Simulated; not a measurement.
Crystal: TlS.

```
CELL_PARAMETERS angstrom
0.00000 2.92866 2.92866
2.92866 0.00000 2.92866
2.92866 2.92866 0.00000
ATOMIC_POSITIONS crystal
Tl 0.00000 0.00000 0.00000
S 0.50000 0.50000 0.50000
```

The cell was built by a generator and needn't be a form met in nature.

- Program: an electronic-structure code
- Task: relaxation of cell and atoms
- Functional: PBEsol
- Dispersion: D3(BJ)
- Potentials or basis: built-in PAW
- Cutoff: 420 eV (not typed: the program's choice for these potentials)
- k mesh: 8 × 8 × 8
- Occupations: fermi-dirac, width 0.05 eV
- Spin: no spin polarisation

At the start: volume 25.12 Å³/atom.

Question: How do energy, volume and symmetry change on relaxing?

Answer: It ends after 5 steps and the volume is 22.59 Å³/atom (-10.1 %); space group Fm-3m (No. 225, to 0.05 Å).

Step by step:
```csv
step,energy change (eV),largest force (eV/Å),volume (Å³)
1,0.0000,0.0000,50.24
2,-0.0795,0.0000,43.36
3,-0.0940,0.0000,45.58
4,-0.0949,0.0000,45.17
5,-0.0940,0.0000,45.17
```

Final structure:
```
Tl S
1.0
     0.00000    2.82673    2.82673
     2.82673    0.00000    2.82673
     2.82673    2.82673    0.00000
Tl S
1 1
Direct
  0.00000 0.00000 0.00000
  0.50000 0.50000 0.50000
```

Caveat: the plane-wave basis is chosen anew once the cell has moved, so the energies of steps on either side of that aren't comparable; pairwise dispersion overbinds metals, which lowers pressure and volume; the PAW data sets come from PBE, with cores solved anew for the run's functional, which leaves a small shift of forces and pressure.

The PBEsol+D3(BJ) cell relaxation behind this (2 atoms in its input) took 4.2 s of wall time on 2 threads of Arm Neoverse V1, with a peak memory of 0.32 GiB. Command: `dft run input.yaml --threads 2 --pin off --max-ram 5632MiB --backend cpu --events-out ev --progress --plain --runs-dir out`. The host was shared, so the time is rough. The program was a development build.
